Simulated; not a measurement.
**Structure optimisation: scandium, bcc**

Theory: DFT, r2SCAN, plane waves (500 eV) with PAW, scalar-relativistic. (PAW data from PBE, frozen cores regenerated.)

k-point mesh 12×12×12, Fermi-Dirac smearing 0.1 eV, no spin polarisation. Cell and atoms relax.

Starting structure:

```yaml
crystal:
  lattice:
    - [-1.8420678645, 1.8420678645, 1.8420678645]
    - [1.8420678645, -1.8420678645, 1.8420678645]
    - [1.8420678645, 1.8420678645, -1.8420678645]
  atoms:
    - { symbol: Sc, position: [0.0, 0.0, 0.0] }
hamiltonian:
  xc: r2scan
  pseudopotentials:
    kind: paw
    paw:
      Sc: "pseudopotentials/Sc.paw"
basis:
  ecutwfc: 500
  fft_grid_basis: typed
kpoints:
  mp_grid: { grid: [12, 12, 12], shift: [0, 0, 0] }
magnetization:
  spin_polarized: false
scf:
  occupations: { method: fermi_dirac, width: 0.1 }
relax:
  max_steps: 60
  f_tol: 0.01
  cell: {}
```

Problem. The pressure at the start is 0.3 GPa. By how much does the volume change?

Solution. From 25.00 to 25.15 Å³ per atom, 0.6 %. The final cell has a = 3.691 Å.

Problem. How much energy does the relaxation gain?

Solution. 0.2 meV per atom.

The r2SCAN relaxation behind this took 14 s of wall time on one thread of Intel Xeon Platinum 8259CL (Skylake/Cascade Lake). Command: `dft run input.yaml --threads 1 --pin off --max-ram 3584MiB --backend cpu --events-out ev --progress --plain --runs-dir out`. The host was shared, and the program was a development build.
